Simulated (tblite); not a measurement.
# How the settings of tblite move a run on SnS

Simulated with tblite 0.8.0. This is a test of settings. The cell was built from a prototype and was relaxed with r2SCAN in plane waves (unnamed code). Not every such cell is a known phase. All runs are without spin polarisation.

The symmetry is Fm-3m (No. 225, cubic); a = 5.807 Å in the conventional setting, 24.48 Å³ an atom. Around Sn lie 6 S at 2.90 Å; around S lie 6 Sn at 2.90 Å.

The base run uses GFN2-xTB on a cluster of 64 atoms.

```python
import json
from ase import Atoms
from ase.build import make_supercell
from ase.units import Bohr, GPa, Hartree
from tblite.interface import Calculator

atoms = Atoms(['Sn', 'S'],
              cell=[[0.0, 2.90356519, 2.90356519], [2.90356519, 0.0, 2.90356519], [2.90356519, 2.90356519, 0.0]],
              scaled_positions=[[0.0, 0.0, 0.0], [0.5, 0.5, 0.5]],
              pbc=True)
cluster = make_supercell(atoms, [[-2, 2, 2], [2, -2, 2], [2, 2, -2]])
calc = Calculator('GFN2-xTB', cluster.numbers, cluster.positions / Bohr, lattice=cluster.cell[:] / Bohr, periodic=cluster.pbc)
calc.set('temperature', 0.02 / Hartree)
calc.set('max-iter', 150)
res = calc.singlepoint()
levels = res.get('orbital-energies') * Hartree
nv = round(res.get('orbital-occupations').sum() / 2)
cells = len(cluster) // len(atoms)
out = {'energy_per_cell': res.get('energy') * Hartree / cells, 'homo': levels[nv - 1], 'lumo': levels[nv],
       'stress': (-res.get('virial') * Hartree / cluster.get_volume() / GPa).tolist(), 'charges': res.get('charges')[:len(atoms)].tolist(), 'electrons': 2 * nv / cells}
json.dump(out, open('results.json', 'w'))
for key, value in out.items():
    print(key, value)
```

Command: `python run.py`. It took 6.2 s on 1 thread of Arm Neoverse V1, with other jobs on the host, peak memory 0.14 GiB.

It converged with a gap of 2.03 eV and a pressure of 3.85 GPa (positive in compression). xTB was fitted to molecules, so gaps, charges and pressures of solids can be far off.

Each further run moved one setting: mixer-damping (damping of the charge mixer); accuracy (scale of the thresholds); method (Hamiltonian); cluster (size of the cluster in conventional cells). Changes are from the base run, which isn't itself converged in every setting; energies of another Hamiltonian, functional, basis or charge aren't compared, and those at a high electronic temperature are mostly its entropy term.

| setting | how it ended | gap change (eV) | energy change (meV/atom) | pressure change (GPa) | time (s) |
| --- | --- | --- | --- | --- | --- |
| mixer-damping = 0.7 | converged | 0.00 | 0.0 | 0.00 | 6.4 |
| accuracy = 10.0 | converged | 0.00 | 0.0 | 0.00 | 5.3 |
| method = IPEA1-xTB | converged | -1.93 | – | -15.33 | 5.4 |
| mixer-damping = 1.0 (poor on purpose) | converged | 0.00 | 0.0 | 0.00 | 6.5 |
| cluster = 1x1x1 (poor on purpose) | converged | 4.12 | -1813.1 | -22.54 | 1.3 |

mixer-damping = 0.7 changes nothing that matters here. accuracy = 10.0 changes nothing that matters here. mixer-damping = 1.0 changes nothing that matters here.

No spin-orbit coupling is included; it can move band edges with weight on the heavy atoms by tenths of an eV.
